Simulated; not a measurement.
# The valence band of BAs as photoemission sees it

Wanted: projected DOS of BAs, weighted into photoemission and X-ray emission spectra, at several levels of theory.

Main program and level: unnamed code; DFT, r2SCAN, plane-wave PAW, default files, scalar-relativistic, in the first sound run; inputs show where later runs differ.

**1. Set-up**

The structure is cubic, space group F-43m (No. 216). The conventional cell has a = 4.777 Å, b = 4.777 Å, c = 4.777 Å, α = 90.00°, β = 90.00°, γ = 90.00°. As has 4 B at 2.07 Å nearest. B has 4 As at 2.07 Å nearest. Farther neighbours are not listed.

As a file:

```cif
data_structure
_symmetry_space_group_name_H-M 'P 1'
_symmetry_Int_Tables_number 1
_cell_length_a 3.3778
_cell_length_b 3.3778
_cell_length_c 3.3778
_cell_angle_alpha 60.000
_cell_angle_beta 60.000
_cell_angle_gamma 60.000
_cell_volume 27.25
loop_
_atom_site_label
_atom_site_type_symbol
_atom_site_fract_x
_atom_site_fract_y
_atom_site_fract_z
_atom_site_occupancy
As1 As 0.75000 0.75000 0.75000 1
B2 B 0.00000 0.00000 0.00000 1
```

**2. Self-consistent run, DOS and bands**

First the ground state, then the DOS by atom and shell, which the cross sections turn into spectra. The DOS is taken on a denser mesh than the density.

input.yaml

```yaml
crystal:
  lattice:
    - [0.0, 2.3885, 2.3885]
    - [2.3885, 0.0, 2.3885]
    - [2.3885, 2.3885, 0.0]
  atoms:
    - { symbol: As, position: [0.75, 0.75, 0.75] }
    - { symbol: B, position: [0.0, 0.0, 0.0] }
kpoints:
  mp_grid: { grid: [14, 14, 14] }
  band_path:
    path:
      - [[0.0, 0.0, 0.0], [-0.5, -0.5, 0.0], [-0.375, -0.375, 0.25]]
      - [[-0.375, 0.0, 0.375], [0.0, 0.0, 0.0], [0.0, 0.0, 0.5], [-0.5, -0.25, 0.25], [-0.5, -0.5, 0.0]]
    npoints: 15
scf:
  occupations: { method: fermi_dirac, width: 0.05 }
  n_extra_bands: 8
hamiltonian:
  xc: r2scan
  pseudopotentials: { kind: paw }
output:
  forces: true
  stress: true
  dos:
    projected: true
    de: 0.05
    e_range: [-28, 12]
    nscf_kmesh: { grid: [24, 24, 24] }
  fatbands: true
```

On the command line:

```sh
$ dft run input.yaml --threads 2 --pin off --max-ram 4096MiB --backend cpu --events-out ev --progress --plain --runs-dir out
```

Numbers of over 12 decimals in the logs are rounded to 6 here.

Log:

```text
scf.n_extra_bands = 8 over 9 filled bands (N_el = 18.0): the run solves 17 bands
Engine: dft, x86_64-unknown-linux-gnu
Pseudopotentials: kind: paw
Pseudopotential: As, paw, valence charge 15, recommended cutoff 500 eV (meta_gga), As.paw
Pseudopotential: B, paw, valence charge 3, recommended cutoff 500 eV (meta_gga), B.paw
Functional definition: r2SCAN
  parameter k0 = 0.174
  parameter k1 = 0.065
  parameter a1 = 4.9479
  exchange = r2scan_x(k0 = k0, k1 = k1, a1 = a1)
  correlation = r2scan_c
Crystal: 2 atoms, lattice volume = 27.252 Å³
Basis set: ecut = 500 eV, 701 PW (Γ), exchange–correlation on 100×100×100 points (64 copies of the dense FFT grid, shifted against one another)
Bands: 17, of which v1, the nominal top of the filled ones, is band 9 counted from 1 (8 counted from 0)
Symmetry: 24 space group operations
Space group: F-43m (ITA 216), of the structure as read, at distance tolerance 3.0e-5 Å
k-points: 104 of 2744 (time reversal used)
Non-local potential: As, projectors of the file, l = 0: 2, l = 1: 2, l = 2: 3, l = 3: 1
Non-local potential: B, projectors of the file, l = 0: 2, l = 1: 2, l = 2: 1
PAW form: soft (Blöchl's): semilocal exchange-correlation on the pseudo side does not see the compensation charge
PAW frozen core: As, regenerated for the run's functional (the file was generated under x = pbe(κ = 0.804, μ = 0.219515), c = pbe(β = 0.066725))
PAW frozen core: B, regenerated for the run's functional (the file was generated under x = pbe(κ = 0.804, μ = 0.219515), c = pbe(β = 0.066725))
PAW one-centre angular grid: As, 590 points (default); XC on 160 Gauss nodes
PAW one-centre angular grid: B, 302 points (default); XC on 160 Gauss nodes
Initial density: superposition of atomic densities (neutral atoms: chi_scale 0, normalization atom), corrected by the library's trained network
Initial wavefunctions: pseudopotential atomic-orbital guess
Functional: x = r2scan, c = r2scan; τ floored in thin density (d = 2e-4 eV/Å³)
SCF iter   1: F=—  HF=-5021.317306 eV  |F-HF|=—  |Δ(HF+E_count)|=         —  Δρ=5.89e-3  dr2=1.05e-2  dr2_τ=9.53e-2  ethr=1.77e-3  ⟨swp⟩=5.4  Hψ=9602  notcnv=0  defer=5
preconditioner: auto → none  [insulator: Δε(μ)=1.362 eV  Ē_g=17.671 eV  σ=0.050 eV  W_gap=1.00  n_scr=8 (ndim 8)  ℏωp=20.1 eV  f_vac=0.000  D(μ)=0.00/eV (n_scr^D=0)  ε∞_Penn≈2.3]
SCF iter   2: F=—  HF=-5021.341700 eV  |F-HF|=—  |Δ(HF+E_count)|=   2.44e-2  Δρ=2.42e-3  dr2=8.57e-4  dr2_τ=1.16e-4  ethr=5.84e-5  ⟨swp⟩=2.0  Hψ=4030  notcnv=0  defer=339
SCF iter   3: F=—  HF=-5021.341785 eV  |F-HF|=—  |Δ(HF+E_count)|=   8.48e-5  Δρ=1.31e-3  dr2=2.08e-4  dr2_τ=3.17e-6  ethr=4.76e-6  ⟨swp⟩=2.0  Hψ=2361  notcnv=0  defer=339
SCF iter   4: F=—  HF=-5021.341847 eV  |F-HF|=—  |Δ(HF+E_count)|=   6.24e-5  Δρ=1.38e-4  dr2=2.60e-6  dr2_τ=1.27e-7  ethr=1.16e-6  ⟨swp⟩=1.0  Hψ=1429  notcnv=0  defer=339
SCF iter   5: F=—  HF=-5021.341847 eV  |F-HF|=—  |Δ(HF+E_count)|=   3.55e-7  Δρ=1.97e-5  dr2=4.76e-8  dr2_τ=2.15e-9  ethr=1.45e-8  ⟨swp⟩=2.0  Hψ=1698  notcnv=0  defer=339
SCF iter   6: F=-5021.341847 eV  HF=-5021.341847 eV  |F-HF|=1.32e-9  |Δ(HF+E_count)|=  3.25e-10  Δρ=7.01e-6  dr2=8.67e-9  dr2_τ=2.65e-10  ethr=2.64e-10  ⟨swp⟩=6.8  Hψ=8368  notcnv=0
SCF 1 converged in 6 iterations: F = -5021.341847 eV  dr2 = 8.67e-9
  greatest PAW one-centre occupation: 0.999 electrons in one spin orbital (limit 2), on the As atom at site 0 (counted from 0), in its partial waves of l = 2
NSCF: frozen V_eff on 92 k-points
NSCF: frozen V_eff on 413 k-points
SCF converged after 6 iterations
Free energy (F): -5021.341847 eV
Harris-Foulkes:  -5021.341847 eV  (|F-HF|=1.32e-9)
Internal energy: -5021.341847 eV  (E = F + TS)
E sigma→0 (E₀):  -5021.341847 eV
Fermi energy:    11.709920 eV
--- Per-component energies (eV) ---
  E_band       = -222.655762
  E_kinetic    = 151.599776
  E_local      = -1694.336692  (includes V_loc(G=0)·N_el)
  E_nonlocal   = -657.617771
  E_hartree    = 941.099994
  E_xc         = -105.676445
  E_vxc        = -125.652365  (∫ρ·V_xc dr)
  E_paw        = -1929.159855  (= ΣΔE_a)
  E_vpaw       = 214.898906  (= ΣTr[D̂ρ^β])
  E_aug_tail   = -0.000007  (compensation charges beyond the density's cutoff)
  E_vtau       = 6.250656  (kinetic-family band-sum trace: ∫τ·v_τ [+ j·A + Jᵃ·Aᵃ] dr)
  E_ewald      = -1725.774997
  E_core_change = -1.475850  (= ΣΔE_core)
  E_smearing   = -0.000000  (= −TS)
  E_closure    = -0.000000  (closes the sum)
  Σ components = -5021.341847   (vs F -5021.341847, Δ=0.00e0)
--- Forces (eV/Å), atoms counted from 1 ---
  atom   1  As    -0.00000000     0.00000000    -0.00000000
  atom   2  B     -0.00000000     0.00000000    -0.00000000
  max |Σ_I F_I| component: 4.86e-16 eV/Å
--- Stress (GPa, compression-positive) ---
        0.612352       0.000000      -0.000000
       -0.000000       0.612352       0.000000
        0.000000       0.000000       0.612352
  P = ⅓ Tr σ = 0.6124 GPa (6.124 kbar)
--- Band table (eV; the first three rows and the last of 104) ---
  k-point 0: bands = [... 5 lower, -5.1266, 11.0378, 11.0378, 11.0378, 14.4796, 14.4796, 14.4796, 16.1567, ... 4 higher]
  k-point 1: bands = [... 5 lower, -5.0383, 10.1911, 10.8611, 10.8611, 14.6777, 14.7123, 14.7123, 16.6208, ... 4 higher]
  k-point 2: bands = [... 5 lower, -4.7755, 8.5229, 10.4598, 10.4598, 14.6728, 15.2406, 15.2406, 17.7815, ... 4 higher]
  k-point 103: bands = [... 5 lower, -0.5059, 2.4028, 5.3682, 5.6485, 16.2537, 16.7098, 18.9700, 19.0641, ... 4 higher]
```

Wall time 7.9 s (2 threads of Intel Xeon 6975P-C (Granite Rapids), shared host); peak memory 0.5 GiB; 15 s of CPU time.

This step gave:

- free energy: -5021.3418 eV
- Fermi energy: 11.71 eV
- gap by band count: 1.395 eV
- symmetry operations: 24
- pressure: 0.6124 GPa
- zero of energy: Fermi level
- share of occupied states in no projected shell: 0.0041 of the occupied states in the window
- DOS at the Fermi level: 0 states/eV/cell
- gap on the path: 1.371 eV

The electronic bands at the labelled points (eV, zero at the Fermi level; v1 is the highest filled band, c1 the lowest empty one):

| point | v3 | v2 | v1 | c1 | c2 | c3 | c4 |
| --- | --- | --- | --- | --- | --- | --- | --- |
| Γ | -0.68 | -0.68 | -0.68 | 2.77 | 2.77 | 2.77 | 4.44 |
| 0.47 of the way | -4.62 | -3.35 | -3.35 | 1.28 | 4.52 | 6.80 | 6.80 |
| X | -9.74 | -4.99 | -4.99 | 0.93 | 1.02 | 11.52 | 11.52 |
| 0.53 of the way | -9.62 | -5.92 | -4.81 | 1.16 | 2.56 | 10.67 | 10.82 |
| U | -9.35 | -6.89 | -4.37 | 1.60 | 5.30 | 9.14 | 9.74 |
| jump to K | -9.35 | -6.89 | -4.37 | 1.60 | 5.30 | 9.14 | 9.74 |
| 0.47 of the way | -6.45 | -4.95 | -2.06 | 3.58 | 4.73 | 5.74 | 6.88 |
| Γ | -0.68 | -0.68 | -0.68 | 2.77 | 2.77 | 2.77 | 4.44 |
| 0.47 of the way | -5.46 | -1.81 | -1.81 | 2.72 | 4.16 | 4.16 | 7.61 |
| L | -9.92 | -2.62 | -2.62 | 2.29 | 4.39 | 4.39 | 8.92 |
| 0.53 of the way | -9.37 | -5.68 | -4.08 | 3.73 | 4.47 | 7.50 | 8.98 |
| W | -9.28 | -6.41 | -6.11 | 5.03 | 5.79 | 6.52 | 6.74 |
| 0.47 of the way | -9.52 | -5.81 | -5.67 | 2.64 | 2.83 | 9.44 | 9.79 |
| X | -9.74 | -4.99 | -4.99 | 0.93 | 1.02 | 11.52 | 11.52 |

Of the projections kept (As s, As p, B s, B p, not projected), the largest for each band there; the rest of the weight can lie on other orbitals:

| point | v3 | v2 | v1 | c1 | c2 | c3 | c4 |
| --- | --- | --- | --- | --- | --- | --- | --- |
| Γ | B p 0.55 | B p 0.55 | B p 0.55 | As p 0.56 | As p 0.56 | As p 0.56 | B s 0.55 |
| X | As p 0.57 | As p 0.52 | As p 0.52 | B s 0.47 | B p 0.55 | B p 0.48 | B p 0.48 |
| U | As p 0.52 | As p 0.54 | As p 0.51 | B p 0.30 | B p 0.34 | B p 0.45 | As p 0.28 |
| K | As p 0.52 | As p 0.54 | As p 0.51 | B p 0.30 | B p 0.34 | B p 0.45 | As p 0.28 |
| Γ | B p 0.55 | B p 0.55 | B p 0.55 | As p 0.56 | As p 0.56 | As p 0.56 | B s 0.55 |
| L | As p 0.54 | B p 0.50 | B p 0.50 | B s 0.46 | As p 0.43 | As p 0.43 | not projected 0.69 |

The electronic bands as a text plot (rows in eV, shown from -8.7 to 4.4 only):

```
    4.2 |  +   +                  ++       +++++++++++  +   +
    3.6 |                      ++++++     +          +++    +
    3.1 |++     +       +    ++    +++++++++       ++        +
    2.5 |+++     ++         +         +     +++++++          +
    2.0 |   ++         +  ++                                  +
    1.4 |     +    ++ + ++                                     +
    0.9 |      +++++++++                                        +
    0.3 |
   -0.2 |
   -0.8 |*                         *******
   -1.3 | **                     **  *  * *
   -1.8 |  **                   *   **     **
   -2.4 |   **                 *   **    *   ******
   -2.9 |    *               **   *               ***
   -3.5 |     **            *    * *               * *
   -4.0 |       *         **      *       *         * *
   -4.6 |     *  **    ***                 *         * *
   -5.1 |          ****         **                      *      **
   -5.7 |      *       *       *            *         *  *   **
   -6.2 |       *       *    ** *                      *  ***
   -6.8 |        *       ****                           **
   -7.3 |                      *             *
   -7.9 |         *           *               *
   -8.4 |                   **
         Γ           X  U|K            Γ         L        W     X
```

The DOS has structure finer than the step of the table below, so its rows give means over 1 eV, whole bins alone (the curve runs from -18.3 to 12.0 eV). Peaks (eV: height): total -9.2: 1.85, 2.9: 1.59, 4.3: 1.64, 4.9: 1.54; As 4p -9.2: 0.932, -4.9: 0.568, 4.3: 0.626, 9.0: 0.355; B 2p -4.9: 0.500, 3.0: 0.571, 4.3: 0.550, 6.1: 0.364; B 2s -13.7: 0.121, -9.2: 0.641, 2.9: 0.281, 4.9: 0.221; As 4s -12.4: 0.497, -9.1: 0.0685, 2.9: 0.232, 4.9: 0.129.

The DOS by E, zero at the Fermi level; means over each step; values in states/eV/cell:

| E (eV) | total | As 4p | B 2p | B 2s | As 4s | As 3d |
| --- | --- | --- | --- | --- | --- | --- |
| -17 | 0.0294 | 0.00109 | 0.00141 | 0.0108 | 0.0160 | 7.9e-8 |
| -16 | 0.213 | 0.0198 | 0.0274 | 0.0603 | 0.104 | 7.1e-6 |
| -15 | 0.353 | 0.0405 | 0.0648 | 0.0774 | 0.168 | 4.1e-5 |
| -14 | 0.592 | 0.0538 | 0.127 | 0.102 | 0.307 | 1.4e-4 |
| -13 | 0.659 | 0.0385 | 0.171 | 0.0658 | 0.381 | 1.6e-4 |
| -12 | 0.154 | 0.00234 | 0.0483 | 0.00368 | 0.0997 | 3.3e-5 |
| -11 | 0 | 0 | 0 | 0 | 0 | 0 |
| -10 | 0.123 | 0.0652 | 0.0211 | 0.0327 | 0.00297 | 5.5e-5 |
| -9 | 0.930 | 0.459 | 0.124 | 0.289 | 0.0516 | 7.2e-4 |
| -8 | 0.367 | 0.167 | 0.0712 | 0.0832 | 0.0431 | 2.7e-4 |
| -7 | 0.441 | 0.216 | 0.143 | 0.0471 | 0.0317 | 2.9e-4 |
| -6 | 0.775 | 0.387 | 0.300 | 0.0526 | 0.0311 | 5.6e-4 |
| -5 | 1.01 | 0.500 | 0.435 | 0.0448 | 0.0256 | 8.0e-4 |
| -4 | 1.00 | 0.495 | 0.455 | 0.0308 | 0.0175 | 9.4e-4 |
| -3 | 0.859 | 0.419 | 0.409 | 0.0165 | 0.00938 | 9.4e-4 |
| -2 | 0.388 | 0.183 | 0.191 | 0.00630 | 0.00360 | 5.2e-4 |
| -1 | 0.104 | 0.0472 | 0.0540 | 9.3e-4 | 5.3e-4 | 1.7e-4 |
| 0 | 0 | 0 | 0 | 0 | 0 | 0 |
| 1 | 0.172 | 0.0403 | 0.0543 | 0.0371 | 0.0205 | 2.0e-4 |
| 2 | 0.571 | 0.137 | 0.200 | 0.0924 | 0.0647 | 6.1e-4 |
| 3 | 1.23 | 0.266 | 0.454 | 0.187 | 0.165 | 0.00121 |
| 4 | 0.991 | 0.315 | 0.352 | 0.0919 | 0.0696 | 8.2e-4 |
| 5 | 1.16 | 0.373 | 0.365 | 0.132 | 0.0832 | 7.4e-4 |
| 6 | 1.00 | 0.296 | 0.334 | 0.0821 | 0.0716 | 5.3e-4 |
| 7 | 0.951 | 0.275 | 0.311 | 0.0806 | 0.0676 | 4.1e-4 |
| 8 | 0.683 | 0.211 | 0.191 | 0.0654 | 0.0250 | 2.8e-4 |
| 9 | 0.856 | 0.253 | 0.233 | 0.0785 | 0.0303 | 2.9e-4 |
| 10 | 0.689 | 0.129 | 0.128 | 0.0256 | 0.0137 | 1.6e-4 |
| 11 | 0.918 | 0.107 | 0.102 | 0.0229 | 0.0188 | 1.3e-4 |

This run's widths, added to any smearing of the DOS itself: Gaussian 0.1 eV, Lorentzian 0.05 eV. Table of intensity by binding energy, zero at the Fermi level; values in % of the maximum within 13 eV:

| binding energy (eV) | 21.2 eV | 100 eV | 150 eV | 1486.7 eV | 5414.7 eV |
| --- | --- | --- | --- | --- | --- |
| -1 | 0.136 | 0.0553 | 0.0587 | 0.0984 | 0.0597 |
| 0 | 0.260 | 0.0968 | 0.103 | 0.176 | 0.102 |
| 1 | 8.86 | 2.65 | 2.78 | 4.94 | 2.55 |
| 2 | 29.1 | 9.13 | 9.72 | 17.5 | 9.26 |
| 3 | 67.7 | 21.3 | 23.0 | 42.1 | 22.4 |
| 4 | 76.3 | 26.0 | 28.0 | 50.1 | 27.5 |
| 5 | 80.5 | 29.4 | 31.6 | 55.3 | 31.3 |
| 6 | 54.1 | 23.6 | 25.3 | 41.6 | 25.1 |
| 7 | 21.9 | 13.7 | 14.5 | 21.3 | 14.7 |
| 8 | 22.4 | 19.6 | 20.3 | 25.6 | 18.5 |
| 9 | 60.3 | 58.1 | 58.6 | 62.6 | 38.4 |
| 10 | 2.04 | 1.67 | 1.71 | 2.01 | 1.22 |
| 11 | 0.265 | 0.391 | 0.406 | 0.573 | 0.537 |
| 12 | - | 1.25 | 1.34 | 2.34 | 2.79 |
| 13 | - | 41.0 | 43.5 | 72.7 | 86.7 |
| 14 | - | 40.0 | 41.4 | 61.8 | 71.2 |
| 15 | - | 25.6 | 26.2 | 36.4 | 40.9 |
| 16 | - | 17.5 | 17.6 | 22.8 | 25.6 |
| 17 | - | 0.581 | 0.585 | 0.746 | 0.842 |
| 18 | - | 0.121 | 0.124 | 0.173 | 0.188 |

Maxima picked by a test of local sharpness, so broad peaks and shoulders can be missing; peaks within 0.45 eV of a curve's cut are left out. Valence peaks, by row:

| photon energy (eV) | binding energy (eV) | height (% of the maximum within 13 eV) | main shell | its share (%) |
| --- | --- | --- | --- | --- |
| 21.2 | 9.2 | 100 | As 4p | 59 |
| 21.2 | 6.55 | 61.84 | As 4p | 52.52 |
| 21.2 | 4.9 | 84.38 | As 4p | 49.09 |
| 100 | 13.7 | 49.91 | As 4s | 55.09 |
| 100 | 12.45 | 40.16 | As 4s | 76.4 |
| 100 | 9.2 | 100 | B 2s | 78.34 |
| 100 | 6.5 | 25.33 | B 2p | 34.56 |
| 100 | 4.9 | 30.23 | B 2p | 44.35 |
| 150 | 13.7 | 51.94 | As 4s | 63.94 |
| 150 | 12.45 | 43.57 | As 4s | 85.06 |
| 150 | 9.2 | 100 | B 2s | 66.4 |
| 150 | 6.55 | 27.62 | As 4p | 48.51 |
| 150 | 4.9 | 32.49 | As 4p | 52.59 |
| 1487 | 13.7 | 79.35 | As 4s | 89.03 |
| 1487 | 12.45 | 81 | As 4s | 97.31 |
| 1487 | 9.2 | 100 | As 4p | 72.87 |
| 1487 | 6.55 | 47.74 | As 4p | 84.03 |
| 1487 | 4.9 | 57.39 | As 4p | 89.15 |
| 5415 | 13.7 | 92.59 | As 4s | 95.88 |
| 5415 | 12.45 | 100 | As 4s | 99.05 |
| 5415 | 9.2 | 56.64 | As 4p | 65.41 |
| 5415 | 6.55 | 28.34 | As 4p | 71.96 |
| 5415 | 4.9 | 32.19 | As 4p | 80.8 |

The intensity has structure finer than the step of the table below, so its rows give means over 0.5 eV, whole bins alone (the curve runs from -18.3 to 1.38 eV). Peaks (eV: height): As K-beta valence -4.53: 100.0; As L3-N1 -13.32: 100.0; B K -12.53: 39.8, -9.22: 32.7, -4.83: 100.0.

Shapes are the site's partial DOS without matrix elements, which overweights lines from ligand s bands. Intensity against emission energy less the core level's binding energy, zero at the Fermi level; means over each step; values in % of the unpolarised maximum:

| emission energy less the core level's binding energy (eV) | As K-beta valence | As L3-N1 | B K |
| --- | --- | --- | --- |
| -18.0 | 3.19 | 4.75 | 0.0958 |
| -17.5 | 3.84 | 7.25 | 0.130 |
| -17.0 | 4.79 | 13.0 | 0.295 |
| -16.5 | 6.10 | 23.5 | 2.21 |
| -16.0 | 7.73 | 34.7 | 5.82 |
| -15.5 | 9.45 | 45.1 | 9.58 |
| -15.0 | 11.1 | 56.3 | 13.5 |
| -14.5 | 12.4 | 70.1 | 18.2 |
| -14.0 | 13.3 | 87.0 | 26.0 |
| -13.5 | 13.6 | 98.5 | 33.1 |
| -13.0 | 13.5 | 97.0 | 34.4 |
| -12.5 | 13.3 | 78.5 | 34.8 |
| -12.0 | 13.9 | 41.6 | 4.45 |
| -11.5 | 16.0 | 19.5 | 0.589 |
| -11.0 | 20.3 | 11.6 | 0.437 |
| -10.5 | 27.8 | 8.70 | 0.512 |
| -10.0 | 39.6 | 8.64 | 3.15 |
| -9.5 | 53.2 | 11.8 | 19.4 |
| -9.0 | 61.2 | 15.5 | 27.6 |
| -8.5 | 61.4 | 15.9 | 18.8 |
| -8.0 | 59.9 | 14.6 | 15.2 |
| -7.5 | 61.5 | 13.0 | 13.3 |
| -7.0 | 67.9 | 11.9 | 25.2 |
| -6.5 | 77.1 | 11.2 | 59.8 |
| -6.0 | 85.6 | 10.7 | 60.3 |
| -5.5 | 92.7 | 9.87 | 70.2 |
| -5.0 | 98.0 | 8.84 | 92.4 |
| -4.5 | 99.8 | 7.66 | 98.1 |
| -4.0 | 97.3 | 6.41 | 93.9 |
| -3.5 | 90.9 | 5.18 | 89.9 |
| -3.0 | 81.1 | 4.02 | 85.8 |
| -2.5 | 68.1 | 3.01 | 64.7 |
| -2.0 | 53.9 | 2.18 | 39.1 |
| -1.5 | 40.8 | 1.55 | 24.5 |
| -1.0 | 29.9 | 1.10 | 12.0 |
| -0.5 | 21.7 | 0.823 | 1.56 |
| 0.0 | 16.0 | 0.670 | 0.440 |
| 0.5 | 12.2 | 0.572 | 0.295 |
| 1.0 | 9.64 | 0.502 | 0.220 |

Sums over each group's atoms; left-over states aren't shared out by site. Site centres, by row:

| group | element | shell | occupied states | centre of occupied part (eV) | centre up to the window's top (eV) |
| --- | --- | --- | --- | --- | --- |
| As1 | As | 4s | 1.293 | -12.68 | -6.81 |
| As1 | As | 4p | 3.095 | -5.928 | -0.6214 |
| As1 | As | 3d | 0.005654 | -5.608 | -0.456 |
| B2 | B | 2s | 0.9234 | -10.07 | -2.493 |
| B2 | B | 2p | 2.642 | -6.19 | -0.1132 |

Window up to 12.0 eV. Shell moments, by row:

| element | shell | occupied states an atom | centre of occupied part (eV) | rms width of occupied part (eV) | centre up to the window's top (eV) | rms width up to the window's top (eV) |
| --- | --- | --- | --- | --- | --- | --- |
| As | 4s | 1.293 | -12.68 | 2.927 | -6.81 | 8.786 |
| As | 4p | 3.095 | -5.928 | 2.962 | -0.6214 | 6.597 |
| B | 2s | 0.9234 | -10.07 | 3.626 | -2.493 | 8.284 |
| B | 2p | 2.642 | -6.19 | 3.808 | -0.1132 | 6.776 |

Table of broadened DOS, unweighted empty DOS by E, zero at the Fermi level; read off at these points:

| E (eV) | broadened DOS, unweighted empty DOS (states/eV/cell) |
| --- | --- |
| -0.93 | 0 |
| -0.62 | 0 |
| -0.23 | 0 |
| -0.03 | 1.2e-5 |
| 0.07 | 6.5e-5 |
| 0.38 | 0.00368 |
| 0.68 | 0.0440 |
| 1.07 | 0.207 |
| 1.38 | 0.334 |
| 1.68 | 0.444 |
| 2.08 | 0.591 |
| 2.38 | 0.783 |
| 2.67 | 1.11 |
| 2.98 | 1.33 |
| 3.08 | 1.31 |
| 3.38 | 1.13 |
| 3.67 | 0.889 |
| 3.98 | 0.844 |
| 4.38 | 1.27 |
| 4.58 | 1.34 |
| 4.67 | 1.34 |
| 4.97 | 1.21 |
| 5.38 | 0.941 |
| 5.67 | 0.945 |
| 5.97 | 1.03 |
| 6.17 | 1.04 |
| 6.38 | 1.02 |
| 6.67 | 1.00 |
| 6.97 | 0.963 |
| 7.28 | 0.883 |
| 7.67 | 0.702 |
| 7.97 | 0.666 |
| 8.28 | 0.719 |
| 8.68 | 0.933 |
| 8.88 | 1.02 |
| 8.97 | 0.999 |
| 9.28 | 0.682 |
| 9.68 | 0.487 |
| 9.97 | 0.698 |
| 10.28 | 0.866 |
| 10.57 | 0.896 |
| 10.97 | 0.901 |
| 11.28 | 0.964 |

The spectra weight each projected shell by its atomic cross section (Dirac–Hartree–Slater) and angular factor, for linear light with the analyser at 30° from the polarisation. Broadening, on top of any smearing of the DOS itself: a Gaussian of 0.1 eV and a Lorentzian of 0.05 eV plus 0 times the binding energy (full widths), Fermi edge at 300 K. Curves are cut 10 eV under the photon energy, above any shell that the free atom's threshold puts out of reach, or at the lower edge of the window: 11.2 eV at 21.2 eV, 18.4 eV at 100 eV, 18.4 eV at 150 eV, 18.4 eV at 1486.7 eV and 18.4 eV at 5414.7 eV. Dipole terms alone, which is rough above 3 keV; no background, satellites or final-state effects.

Share of each shell in the spectrum's area (%), by photon energy:

| shell | 21.2 eV | 100 eV | 150 eV | 1486.7 eV | 5414.7 eV |
| --- | --- | --- | --- | --- | --- |
| As 4s | 0.0 | 26.3 | 30.3 | 42.8 | 65.7 |
| As 4p | 50.7 | 13.2 | 26.2 | 52.0 | 32.3 |
| As 3d | 0.0 | 0.6 | 1.5 | 0.4 | 0.1 |
| B 2s | 6.8 | 39.0 | 31.6 | 4.8 | 2.0 |
| B 2p | 42.5 | 20.9 | 10.3 | 0.1 | 0.0 |

At this level the gap is 1.37 eV on the path.

[end of part 1 of 4]

[Logs are printed without paths, hosts, clocks, repeated set-up lines and the standing remarks that a program may print on its own settings, such as how far it seeks lower states.]

[Hosts, paths, dates, database ids (printed as entryN), source tags and the programs' standing remarks are cut or masked in the printed files.]

[Maps of the electrostatic potential energy from the program leave out the sawtooth potential of an applied field or a dipole correction, so their vacuum need not be flat; work functions include it.]

[Peak lists hold at most the 14 tallest peaks of each spectrum; further lines can be left out.]
